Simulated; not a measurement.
Input

```yaml
crystal:
  lattice:
    - [2.9388976435, 0.0, 0.0]
    - [-1.4694488218, 2.5451600184, 0.0]
    - [0.0, 0.0, 9.1795694155]
  atoms:
    - { symbol: Ga, position: [0.0, 1.0, 1.0] }
    - { symbol: Ga, position: [0.0, 1.0, 0.5] }
    - { symbol: Ga, position: [0.3333333333, 0.6666666667, 0.25] }
    - { symbol: Ga, position: [0.6666666667, 0.3333333333, 0.75] }
hamiltonian:
  xc: lda
  pseudopotentials:
    kind: paw
    paw:
      Ga: "pseudopotentials/Ga.paw"
basis:
  ecutwfc: 420
  fft_grid_basis: typed
kpoints:
  mp_grid: { grid: [16, 16, 5], shift: [0, 0, 0] }
magnetization:
  spin_polarized: false
scf:
  occupations: { method: fermi_dirac, width: 0.1 }
```

Terminal output

```
Warning: the record states the generating functional pbe (its physics header spells it `PBE`), which answers neither for hamiltonian.xc's functional nor for the lda family's — results may be inconsistent (PPs are generated against a specific XC)
Engine: dft, aarch64-unknown-linux-gnu
Pseudopotentials: kind: paw
Pseudopotential: Ga, paw, valence charge 13, recommended cutoff 420 eV (normal) 
Functional definition: SPW92
  exchange = slater_x
  correlation = pw_c
Crystal: 4 atoms, lattice volume = 68.663 Å³
Basis set: ecut = 420 eV, 1339 PW (Γ)
Bands: 30, of which v1, the nominal top of the filled ones, is band 26 counted from 1 (25 counted from 0)
Symmetry: 24 space group operations
Space group: P63/mmc (ITA 194), of the structure as read, at distance tolerance 4.1e-5 Å
k-points: 90 of 1280
Non-local potential: Ga, projectors of the file, l = 0: 2, l = 1: 2, l = 2: 3, l = 3: 1
PAW form: soft (Blöchl's): semilocal exchange-correlation on the pseudo side does not see the compensation charge
PAW frozen core: Ga, regenerated for the run's functional, and the local potential with it (the file was generated under x = pbe(κ = 0.804, μ = 0.2195149727645171), c = pbe(β = 0.06672455060314922))
PAW one-centre angular grid: Ga, 590 points (default); XC on 64 Gauss nodes
Initial density: superposition of atomic densities (neutral atoms: chi_scale 0, normalization atom), corrected by the library's trained network
Initial wavefunctions: pseudopotential atomic-orbital guess
Functional: x = slater, c = lda
SCF iter   1: F=—  HF=-14827.738759 eV  |F-HF|=—  |Δ(HF+E_count)|=         —  Δρ=6.01e-3  dr2=8.81e-3  ethr=1.77e-3  ⟨swp⟩=5.6  Hψ=22194  notcnv=0  defer=16
automatic band count: the SCF goes on with 34 bands, as 30 were too few: the levels above may hold too much charge
SCF iter   2: F=—  HF=-14827.734312 eV  |F-HF|=—  |Δ(HF+E_count)|=   4.45e-3  Δρ=3.29e-3  dr2=3.24e-3  ethr=1.69e-5  ⟨swp⟩=2.1  Hψ=5577  notcnv=0  defer=19
SCF iter   3: F=—  HF=-14827.733588 eV  |F-HF|=—  |Δ(HF+E_count)|=   7.24e-4  Δρ=7.19e-4  dr2=2.08e-4  ethr=6.24e-6  ⟨swp⟩=1.0  Hψ=2955  notcnv=0  defer=19
SCF iter   4: F=—  HF=-14827.733486 eV  |F-HF|=—  |Δ(HF+E_count)|=   1.02e-4  Δρ=3.29e-4  dr2=5.54e-5  ethr=4.01e-7  ⟨swp⟩=2.0  Hψ=4782  notcnv=0  defer=19
SCF iter   5: F=—  HF=-14827.733476 eV  |F-HF|=—  |Δ(HF+E_count)|=   9.75e-6  Δρ=1.82e-4  dr2=9.52e-6  ethr=1.07e-7  ⟨swp⟩=2.0  Hψ=5301  notcnv=0  defer=19
SCF iter   6: F=—  HF=-14827.733468 eV  |F-HF|=—  |Δ(HF+E_count)|=   8.70e-6  Δρ=1.10e-4  dr2=3.34e-6  ethr=1.83e-8  ⟨swp⟩=2.0  Hψ=4754  notcnv=0  defer=19
SCF iter   7: F=—  HF=-14827.733466 eV  |F-HF|=—  |Δ(HF+E_count)|=   2.09e-6  Δρ=2.01e-5  dr2=1.67e-7  ethr=6.42e-9  ⟨swp⟩=2.0  Hψ=4754  notcnv=0  defer=19
SCF iter   8: F=-14827.733466 eV  HF=-14827.733466 eV  |F-HF|=4.11e-8  |Δ(HF+E_count)|=   2.81e-8  Δρ=7.02e-6  dr2=2.30e-8  ethr=1.92e-10  ⟨swp⟩=2.8  Hψ=6890  notcnv=0
SCF 1 converged in 8 iterations: F = -14827.733466 eV  dr2 = 2.30e-8
SCF converged after 8 iterations
Free energy (F): -14827.733466 eV
Harris-Foulkes:  -14827.733466 eV  (|F-HF|=4.11e-8)
Internal energy: -14827.684488 eV  (E = F + TS)
E sigma→0 (E₀):  -14827.708977 eV
Entropy (-TS):   -0.048978 eV (-12.244 meV/atom)
Fermi energy:    10.714041 eV
--- Per-component energies (eV) ---
  E_band       = -99.002112
  E_kinetic    = 464.424946
  E_local      = -6872.353532  (includes V_loc(G=0)·N_el)
  E_nonlocal   = 1695.926328
  E_hartree    = 3241.299936
  E_xc         = -279.135610
  E_vxc        = -238.615517  (∫ρ·V_xc dr)
  E_paw        = -7636.880790  (= ΣΔE_a)
  E_vpaw       = -1630.998295  (= ΣTr[D̂ρ^β])
  E_aug_tail   = -0.000549  (compensation charges beyond the density's cutoff)
  E_ewald      = -5447.879136
  E_core_change = 6.913920  (= ΣΔE_core)
  E_smearing   = -0.048978  (= −TS)
  E_closure    = -0.000000  (closes the sum)
  Σ components = -14827.733466   (vs F -14827.733466, Δ=0.00e0)
```

The run behind this (4 atoms in its input) took 5.6 s on 2 threads of Arm Neoverse V2. The host was shared with other jobs. The program was a development build.
